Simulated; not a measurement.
Two free-standing sheets computed with a PAW code: HfSi2N4 (MoSi2N4-type monolayer, relaxed with r2SCAN, a = 3.028 Å); ZrO2 (2H monolayer, relaxed with r2SCAN, a = 3.131 Å). These are one-electron levels of isolated sheets against the vacuum level; interface dipoles and quasiparticle corrections are left out. No spin polarisation and no zero-point or thermal terms; whether a cell exists isn't addressed.

```csv
level,HfSi2N4 valence top (eV),HfSi2N4 conduction bottom (eV),ZrO2 valence top (eV),ZrO2 conduction bottom (eV)
PBE,-6.21,-5.10,-8.06,-6.34
r2SCAN,-6.51,-5.00,-8.48,-6.35
HSE06,-7.05,-4.89,-9.30,-6.14
PBE0,-7.43,-4.55,-9.70,-5.79
```

Question: Work out the band offsets of the pair with HSE06.

Answer: Valence offset: -7.05 − (-9.30) = 2.25 eV, with HfSi2N4 on top. Conduction offset: |-4.89 − (-6.14)| = 1.25 eV, with ZrO2 lower.

Question: Which type of alignment is that, and where do carriers collect?

Answer: Type II: holes collect in HfSi2N4 and electrons in ZrO2, across an interlayer gap of -6.14 − (-7.05) = 0.91 eV. The levels disagree: PBE type III, r2SCAN type II, HSE06 type II, PBE0 type II.

Question: What is the lattice mismatch?

Answer: (3.131 − 3.028)/3.028 = +3.4 %, so a stack forms a moiré pattern or strains both layers.

Question: Do the edges of HfSi2N4 straddle the water redox levels at pH 0, −4.44 and −5.67 eV?

Answer: The conduction bottom, -4.89 eV, lies 0.45 eV below H⁺/H₂, and the valence top, -7.05 eV, 1.38 eV below O₂/H₂O: no.

Spin-orbit coupling is left out, which matters wherever the heavy atoms make up the band edges.

Where an edge lies off the special points, it is a point of the mesh or the k point where a search put PBE's edge or least direct gap, reused for the other functionals, whose own edges may lie a little apart; PBE's own value is read along its path and can be a few hundredths of an eV high.

The meshes of the hybrids are coarse, so their gaps aren't converged to the digits shown.

Time and hardware: 12 timed runs behind this (inputs of 3 to 7 atoms) needed 4.8 s to 1.7 min of wall time each (median 17 s), on 2 to 4 threads of AMD EPYC 7R13 (Zen 3) or Arm Neoverse V2, plus one NVIDIA H100 GPU for 4 of the runs. Of these: PBE band structure (2 runs), 4.8 to 6.8 s each on 2 to 4 threads; HSE06 single point (2 runs), 25 to 99 s each on 2 to 4 threads, plus one NVIDIA H100 GPU for one of the runs. This isn't a like-for-like benchmark. The hosts were shared, so the times are rough. The program was a development build.
